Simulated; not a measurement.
This TaTi3N4 structure is the end of a relaxation. The cell was found from a structure generator's guess, not taken from experiment.

Level of theory: DFT PBE, scalar-relativistic, plane waves, PAW. Cutoff 420 eV, Γ-centred mesh, Gaussian smearing, no spin polarisation.

```
CELL_PARAMETERS angstrom
2.95401 0.00000 0.00000
-1.47701 2.55825 0.00000
0.00000 0.00000 10.76615
ATOMIC_POSITIONS crystal
Ti 0.00000 0.00000 0.00000
Ti 0.00000 0.00000 0.24128
Ti 0.00000 0.00000 0.75872
Ta 0.00000 0.00000 0.50000
N 0.33333 0.66667 0.11975
N 0.33333 0.66667 0.63441
N 0.66667 0.33333 0.36559
N 0.66667 0.33333 0.88025
```

The zero of energy is the elements' standard structures at the same level (N₂ as a molecule); no fitted shifts are applied.

(1) Find its symmetry and describe it.

(2) How far does it lie from the elements in energy?

(3) Is it a metal?

Answers

(1) P-3m1 (No. 164). Conventional cell: a = 2.954 Å, c = 10.766 Å. Ti on a site of symmetry -3m is surrounded by 6 N at 2.14 Å and 2 Ti at 2.60 Å; Ti on a site of symmetry 3m is surrounded by 6 N at 2.15–2.17 Å, 1 Ti at 2.60 Å and 1 Ta at 2.79 Å; Ta is surrounded by 6 N at 2.24 Å, 2 Ti at 2.79 Å and 6 Ta at 2.95 Å; N on its first site has 6 Ti at 2.14–2.15 Å; 1 more site not described.

(2) −1.33 eV/atom.

(3) Yes, bands cross the Fermi level on the 12×12×4 mesh.

The last run used a 12×12×4 mesh (in the run's order of axes) for its 8-atom cell and Gaussian smearing of 0.10 eV. Spin–orbit coupling, which can matter for Ta, is left out. A structure relaxed within its symmetry needn't be a true minimum. Another cell of TaTi3N4 relaxed alike, in Pm-3m, lies 194 meV/atom lower, so this cell isn't the stable form at this level.

Wall times with 8 atoms in the input, where recorded: PBE single point, 8.2 s; PBE cell relaxation (3 runs), 20 to 49 s each. They ran on one thread of Intel Xeon 6975P-C (Granite Rapids). Launch command: `dft run input.yaml --threads 1 --pin off --max-ram 2560MiB --backend cpu --events-out ev --progress --plain --runs-dir out`. This isn't a like-for-like benchmark. The hosts were shared, so the times are rough. The program was a development build.
